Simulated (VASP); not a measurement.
BaF2 (strained fluorite): a r²SCAN single-point calculation in VASP

INCAR

```
LELF = .TRUE.
IBRION = -1
LREAL = .FALSE.
LASPH = .TRUE.
EDIFF = 1E-7
NELM = 120
NSW = 0
LWAVE = .FALSE.
METAGGA = R2SCAN
NBANDS = 19
ISIF = 2
ISMEAR = 0
LCHARG = .TRUE.
PREC = Accurate
ENCUT = 520
ALGO = Normal
SIGMA = 0.01
```

KPOINTS

```
KPOINTS created by Atomic Simulation Environment
0
Gamma
8 8 8
0 0 0
```

KPOINTS_OPT

```
special points
7
Reciprocal
0.0000000000 0.0000000000 0.0000000000 1
0.5000000000 0.0000000000 0.5000000000 1
0.6250000000 0.2500000000 0.6250000000 1
0.3750000000 0.3750000000 0.7500000000 1
0.5000000000 0.5000000000 0.5000000000 1
0.5000000000 0.2500000000 0.7500000000 1
0.2500000000 0.2500000000 0.4687500000 1
```

POSCAR

```
Ba F
 1.0000000000000000
    -0.1032387924000000    2.9939249796000000    2.9939249796000000
     2.9939249796000000   -0.1032387924000000    2.9939249796000000
     2.9939249796000000    2.9939249796000000   -0.1032387924000000
 Ba  F
   1   2
Cartesian
  0.0000000000000000 -0.0000000000000000 -0.0000000000000000
  1.5013484315669303  1.5013484315669303  1.5013484315669305
  4.3832627352330702  4.3832627352330702  4.3832627352330693
```

VASP ran with the recommended PBE PAW datasets (24 valence electrons in the cell).

Command

```
mpirun -np 1 vasp_std
```

OSZICAR

```
N       E                     dE             d eps       ncg     rms          rms(c)
DAV:   1     0.114810816819E+03    0.11481E+03   -0.13508E+04  2470   0.122E+03
DAV:   2    -0.465914162852E+02   -0.16140E+03   -0.15565E+03  3085   0.273E+02
DAV:   3    -0.540345255778E+02   -0.74431E+01   -0.74102E+01  3295   0.581E+01
DAV:   4    -0.541253341320E+02   -0.90809E-01   -0.90668E-01  2952   0.609E+00
DAV:   5    -0.541274667106E+02   -0.21326E-02   -0.21324E-02  2928   0.712E-01    0.826E+00
DAV:   6    -0.449281692912E+02    0.91993E+01   -0.34196E+00  2800   0.170E+01    0.360E+00
DAV:   7    -0.449759476612E+02   -0.47778E-01   -0.12561E+00  2819   0.833E+00    0.256E+00
DAV:   8    -0.452172721200E+02   -0.24132E+00   -0.16934E+00  2500   0.101E+01    0.345E+00
DAV:   9    -0.449965707213E+02    0.22070E+00   -0.61411E-01  2557   0.585E+00    0.734E-01
DAV:  10    -0.449863727320E+02    0.10198E-01   -0.90713E-02  2711   0.228E+00    0.256E-01
DAV:  11    -0.449865472729E+02   -0.17454E-03   -0.31367E-03  2556   0.425E-01    0.148E-01
DAV:  12    -0.449865448861E+02    0.23868E-05   -0.26627E-04  2734   0.143E-01    0.804E-02
DAV:  13    -0.449864713482E+02    0.73538E-04   -0.41529E-04  2765   0.150E-01    0.215E-02
DAV:  14    -0.449864708423E+02    0.50585E-06   -0.11404E-05  2699   0.267E-02    0.648E-03
DAV:  15    -0.449864705898E+02    0.25255E-06   -0.15319E-06  2787   0.958E-03    0.188E-03
DAV:  16    -0.449864705434E+02    0.46331E-07   -0.30366E-08  1911   0.153E-03
   1 F= -.44986471E+02 E0= -.44986471E+02  d E =-.134170E-89
       N       E                     dE             ncg
DAV:   1     0.217249239428E+04   -0.50255E+04      266
DAV:   2     0.108538654624E+04   -0.10871E+04      333
DAV:   3     0.103563391324E+04   -0.49753E+02      348
DAV:   4     0.103502682943E+04   -0.60708E+00      323
DAV:   5     0.103500826092E+04   -0.18569E-01      337
DAV:   6     0.103500731960E+04   -0.94132E-03      350
DAV:   7     0.103500731673E+04   -0.28734E-05      339
DAV:   8     0.103500731669E+04   -0.38792E-07      278
```

From OUTCAR

```
k-points           NKPTS =     65   k-points in BZ     NKDIM =     65   number of bands    NBANDS=     19

   NELECT =      24.0000    total number of electrons

   dimension x,y,z NGX =    32 NGY =   32 NGZ =   32
   dimension x,y,z NGXF=    64 NGYF=   64 NGZF=   64

  energy-cutoff  :      520.00
  volume of cell :       56.45
      direct lattice vectors                 reciprocal lattice vectors
    -0.103238792  2.993924980  2.993924980    -0.158605778  0.164270270  0.164270270
     2.993924980 -0.103238792  2.993924980     0.164270270 -0.158605778  0.164270270
     2.993924980  2.993924980 -0.103238792     0.164270270  0.164270270 -0.158605778

 k-points in reciprocal lattice and weights: KPOINTS created by Atomic Simulation Env
   0.00000000  0.00000000  0.00000000       0.002
   0.12500000 -0.00000000 -0.00000000       0.012
   0.25000000 -0.00000000 -0.00000000       0.012
   0.37500000  0.00000000 -0.00000000       0.012
   0.50000000 -0.00000000 -0.00000000       0.006
   0.12500000  0.12500000  0.00000000       0.012
   0.25000000  0.12500000 -0.00000000       0.023
   0.37500000  0.12500000  0.00000000       0.023
   ...

 E-fermi :  -2.1907

 k-point     1 :       0.0000    0.0000    0.0000
  band No.  band energies     occupation
      1     -25.9214      2.00000
      2     -22.5353      2.00000
      3     -22.2862      2.00000
      4     -10.1510      2.00000
      5     -10.1510      2.00000
      6     -10.1242      2.00000
      7      -4.0354      2.00000
      8      -4.0354      2.00000
      9      -3.9396      2.00000
     10      -2.5004      2.00000
     11      -2.4484      2.00000
     12      -2.4484      2.00000
     13       5.1996      0.00000
     14       7.7097      0.00000
     15       7.7097      0.00000
     16      10.2283      0.00000
     17      10.2283      0.00000
     18      10.5654      0.00000
     19      13.8301      0.00000

 k-point     2 :       0.1250   -0.0000   -0.0000
  band No.  band energies     occupation
      1     -25.8763      2.00000
      2     -22.5533      2.00000
      3     -22.3405      2.00000
      4     -10.1813      2.00000
      5     -10.1780      2.00000
      6     -10.1574      2.00000
      7      -3.9546      2.00000
      8      -3.8932      2.00000
      9      -3.8344      2.00000
     10      -2.5715      2.00000
     11      -2.5018      2.00000
     12      -2.4775      2.00000
     13       5.5498      0.00000
     14       7.6385      0.00000
     15       7.7533      0.00000
     16      10.0360      0.00000
     17      10.2261      0.00000
     18      10.5618      0.00000
     19      13.2487      0.00000

 k-point     3 :       0.2500   -0.0000   -0.0000
  band No.  band energies     occupation
      1     -25.7602      2.00000
      2     -22.6207      2.00000
      3     -22.4546      2.00000
      4     -10.2456      2.00000
      5     -10.2410      2.00000
      6     -10.2337      2.00000
      7      -3.7612      2.00000
      8      -3.7516      2.00000
      9      -3.3949      2.00000
     10      -2.8057      2.00000
     11      -2.5436      2.00000
     12      -2.5131      2.00000
     13       6.3501      0.00000
     14       7.4984      0.00000
     15       7.8630      0.00000
     16       9.5420      0.00000
     17      10.2257      0.00000
     18      10.5962      0.00000
     19      12.3729      0.00000

 k-point     4 :       0.3750    0.0000   -0.0000
  band No.  band energies     occupation
      1     -25.6317      2.00000
      2     -22.7474      2.00000
      3     -22.5222      2.00000
      4     -10.3066      2.00000
      5     -10.3013      2.00000
      6     -10.2982      2.00000
      7      -3.6457      2.00000
      8      -3.5727      2.00000
      9      -3.0191      2.00000
     10      -2.9296      2.00000
     11      -2.6013      2.00000
     12      -2.4866      2.00000
     13       7.1345      0.00000
     14       7.3920      0.00000
     15       7.9781      0.00000
     16       8.7738      0.00000
     17      10.2337      0.00000
     18      10.6668      0.00000
     19      12.4543      0.00000

 k-point     5 :       0.5000   -0.0000   -0.0000
  band No.  band energies     occupation
      1     -25.5739      2.00000
      2     -22.8144      2.00000
      3     -22.5399      2.00000
      4     -10.3354      2.00000
      5     -10.3255      2.00000
      6     -10.3175      2.00000
      7      -3.6118      2.00000
      8      -3.4974      2.00000
      9      -3.0785      2.00000
     10      -2.7602      2.00000
     11      -2.6212      2.00000
     12      -2.4581      2.00000
     13       7.3556      0.00000
     14       7.7729      0.00000
     15       7.9540      0.00000
     16       8.0810      0.00000
     17      10.2405      0.00000
     18      10.7088      0.00000
     19      12.9970      0.00000

 k-point     6 :       0.1250    0.1250    0.0000
  band No.  band energies     occupation
      1     -25.8588      2.00000
      2     -22.5574      2.00000
      3     -22.3621      2.00000
      4     -10.2348      2.00000
      5     -10.2087      2.00000
      6     -10.1169      2.00000
      7      -3.8911      2.00000
      8      -3.8751      2.00000
      9      -3.7911      2.00000
     10      -2.7316      2.00000
     11      -2.4482      2.00000
     12      -2.4250      2.00000
     13       5.6690      0.00000
     14       7.5082      0.00000
     15       7.8935      0.00000
     16       9.9202      0.00000
     17      10.2880      0.00000
     18      10.5519      0.00000
     19      13.9133      0.00000

 k-point     7 :       0.2500    0.1250   -0.0000
  band No.  band energies     occupation
      1     -25.7638      2.00000
      2     -22.6016      2.00000
      3     -22.4652      2.00000
      4     -10.3167      2.00000
      5     -10.2898      2.00000
      6     -10.1273      2.00000
      7      -3.7317      2.00000
      8      -3.6895      2.00000
      9      -3.4817      2.00000
     10      -2.9811      2.00000
     11      -2.4582      2.00000
     12      -2.4379      2.00000
     13       6.2102      0.00000
     14       7.4591      0.00000
     15       8.0810      0.00000
     16       9.4851      0.00000
     17      10.3228      0.00000
     18      10.6122      0.00000
     19      12.9945      0.00000

 k-point     8 :       0.3750    0.1250    0.0000
  band No.  band energies     occupation
      1     -25.6366      2.00000
      2     -22.7119      2.00000
      3     -22.5478      2.00000
      4     -10.3724      2.00000
      5     -10.3582      2.00000
      6     -10.1918      2.00000
      7      -3.5572      2.00000
      8      -3.5195      2.00000
      9      -3.1920      2.00000
     10      -3.0205      2.00000
     11      -2.5282      2.00000
     12      -2.4491      2.00000
     13       6.5298      0.00000
     14       7.7299      0.00000
     15       8.2442      0.00000
     16       8.9814      0.00000
     17      10.3501      0.00000
     18      10.7039      0.00000
     19      12.5432      0.00000

 k-point     9 :       0.5000    0.1250   -0.0000
  band No.  band energies     occupation
      1     -25.5535      2.00000
      2     -22.8040      2.00000
      3     -22.5793      2.00000
      4     -10.3768      2.00000
      5     -10.3752      2.00000
      6     -10.2693      2.00000
      7      -3.5085      2.00000
      8      -3.3973      2.00000
      9      -3.2463      2.00000
     10      -2.7561      2.00000
     11      -2.5643      2.00000
     12      -2.4606      2.00000
     13       6.6510      0.00000
     14       7.8830      0.00000
     15       8.1215      0.00000
     16       8.7818      0.00000
     17      10.3638      0.00000
     18      10.7461      0.00000
     19      12.9435      0.00000

 k-point    10 :      -0.3750    0.1250   -0.0000
  band No.  band energies     occupation
      1     -25.5761      2.00000
      2     -22.7745      2.00000
      3     -22.5779      2.00000
      4     -10.3365      2.00000
      5     -10.3301      2.00000
      6     -10.3179      2.00000
      7      -3.5467      2.00000
      8      -3.4186      2.00000
      9      -3.1858      2.00000
     10      -2.8285      2.00000
     11      -2.6021      2.00000
     12      -2.4351      2.00000
     13       6.7135      0.00000
     14       7.8152      0.00000
     15       7.8986      0.00000
     16       8.9265      0.00000
     17      10.3867      0.00000
     18      10.7363      0.00000
     19      12.7737      0.00000

 ...

  Total        1.6871569      1.6871569      1.6871569      0.3345693      0.3345693      0.3345693
  in kB       47.8872563     47.8872563     47.8872563      9.4962145      9.4962145      9.4962145
  external PRESSURE =      47.8872563 kB  Pullay stress =       0.0000000 kB

 POSITION                                       TOTAL-FORCE (eV/Angst)
 -----------------------------------------------------------------------------------
      0.00000      0.00000      0.00000        -0.000000     -0.000000      0.000000
      1.50135      1.50135      1.50135         0.016236      0.016236      0.016236
      4.38326      4.38326      4.38326        -0.016236     -0.016236     -0.016236
 -----------------------------------------------------------------------------------
    total drift:                               -0.000000     -0.000000      0.000000

  FREE ENERGIE OF THE ION-ELECTRON SYSTEM (eV)
  ---------------------------------------------------
  free  energy   TOTEN  =       -44.9864705434 eV

  energy  without entropy=      -44.9864705434  energy(sigma->0) =      -44.98647054
```

| Quantity | Value |
| --- | --- |
| gap between bands v and c | 7.53 eV |
| least direct gap | 7.65 eV |
| pressure | 4.8 GPa |
| largest force | 0.03 eV/Å |

Band v is the last that the valence electrons fill when counted band by band, and c is the next.

The run took about 2.6 min on one core of a shared host (Intel Xeon Platinum 8488C) and held 0.25 GiB at most.
